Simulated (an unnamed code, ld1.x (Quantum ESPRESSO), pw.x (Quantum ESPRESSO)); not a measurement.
## From atom to crystal: ultrasoft potential for promethium (Pm)

Pm, ultrasoft, made with ld1.x (Quantum ESPRESSO) 7.5 (PBE, scalar-relativistic). Core [Kr] 4d10, reference 4f5 5s2 5p6 5d0 6s2 6p0. Waves: 5s (bound): rcut 2.00, rcutus 2.30 bohr; 6s (bound): rcut 2.00, rcutus 2.30 bohr; 5p (bound): rcut 2.25, rcutus 2.45 bohr; 6p (bound, empty): rcut 2.25, rcutus 2.45 bohr; 5d (bound, empty): rcut 3.05, rcutus 4.25 bohr; 5d channel at 3.25 Ry: rcut 3.05, rcutus 4.25 bohr; 4f (bound): rcut 1.35, rcutus 1.75 bohr; 4f channel at 1.1 Ry: rcut 1.35, rcutus 1.75 bohr. Local part: all-electron potential smoothed inside 2.15 bohr (lloc = -1). Core correction: a·sin(br)/r model core inside 1.45 bohr. Augmentation charge: PSQ, radius 1.10 bohr.

Atomic tests: cutoffs needed: 45 Ry and 70 Ry (the cutoffs (Ry, on a coarse ladder) from which the occupation-weighted sum of valence levels, in a spherical-Bessel basis at the reference potential, stays within 10 and 1 mRy of its value at 400 Ry); ghost test: no extra level below or beside the all-electron valence levels (s, p, d, f tested) (spherical-Bessel basis up to 400 Ry, 20 bohr box); configuration tests: test run stopped at test 1 of 7 (negative rho).

Crystal test: bcc Pm in pw.x 7.5, no spin, 12³ k-points, Fermi–Dirac smearing 0.01 Ry, cutoffs 85/720 Ry. The lattice is a test structure that the element need not adopt, and mesh and smearing are coarse. Spin polarisation and strong correlation are left out, which matters for this element.

pw.x input:

```
&control
  calculation='scf', prefix='x', pseudo_dir='./', outdir='./tmp', tstress=.true., disk_io='none'
/
&system
  ibrav=0, nat=1, ntyp=1, ecutwfc=85, ecutrho=720, nbnd=15,
  occupations='smearing', smearing='fd', degauss=0.01
/
&electrons
  conv_thr=1e-09, mixing_beta=0.4, electron_maxstep=70
/
ATOMIC_SPECIES
Pm 1.0 Pm.UPF
CELL_PARAMETERS angstrom
  -1.87556427 1.87556427 1.87556427
  1.87556427 -1.87556427 1.87556427
  1.87556427 1.87556427 -1.87556427
ATOMIC_POSITIONS crystal
Pm 0.0000 0.0000 0.0000
K_POINTS automatic
12 12 12 0 0 0
```

```bash
pw.x < Pm.scf.in > Pm.scf.out
```

**Question.** How does the run end?

**Answer.** Failed: no self-consistency to 1e-9 Ry within 70 iterations. The largest radius (4.25 bohr) exceeds half the bond length (3.07 bohr), so the spheres overlap, which is one possible source of error among others. Atomic configuration tests: test run stopped at test 1 of 7 (negative rho). The log shows:

```
     using ibrav=0 with symmetry is DISCOURAGED, use correct ibrav instead
     lattice parameter (alat)  =       6.1389  a.u.
     unit-cell volume          =     178.0953 (a.u.)^3
     number of electrons       =        15.00
     number of Kohn-Sham states=           15
     kinetic-energy cutoff     =      85.0000  Ry
     charge density cutoff     =     720.0000  Ry
     scf convergence threshold =      1.0E-09
     Exchange-correlation= PBE
     number of k points=    72  Fermi-Dirac smearing, width (Ry)=  0.0100
     iteration #  1     ecut=    85.00 Ry     beta= 0.40
     total energy              =    -135.96277482 Ry
     estimated scf accuracy    <       6.70238587 Ry
     iteration #  2     ecut=    85.00 Ry     beta= 0.40
     total energy              =    -133.59179453 Ry
     estimated scf accuracy    <     654.13604296 Ry
     iteration #  3     ecut=    85.00 Ry     beta= 0.40
     total energy              =    -138.24394788 Ry
     estimated scf accuracy    <      94.49366174 Ry
     iteration #  4     ecut=    85.00 Ry     beta= 0.40
     total energy              =    -138.91967275 Ry
     estimated scf accuracy    <       2.30828797 Ry
     [... 62 iterations left out ...]
     iteration # 67     ecut=    85.00 Ry     beta= 0.40
     total energy              =    -139.10294013 Ry
     estimated scf accuracy    <       0.09403682 Ry
     iteration # 68     ecut=    85.00 Ry     beta= 0.40
     negative rho (up, down):  1.356E-02 0.000E+00
     total energy              =    -138.98041578 Ry
     estimated scf accuracy    <       0.26844183 Ry
     iteration # 69     ecut=    85.00 Ry     beta= 0.40
     total energy              =    -139.09200080 Ry
     estimated scf accuracy    <       1.19571420 Ry
     iteration # 70     ecut=    85.00 Ry     beta= 0.40
     total energy              =    -139.06977015 Ry
     estimated scf accuracy    <       2.25907325 Ry
     convergence NOT achieved after  70 iterations: stopping
     Message from routine punch:
     Nothing written, as per user request (disk_io='none')
```
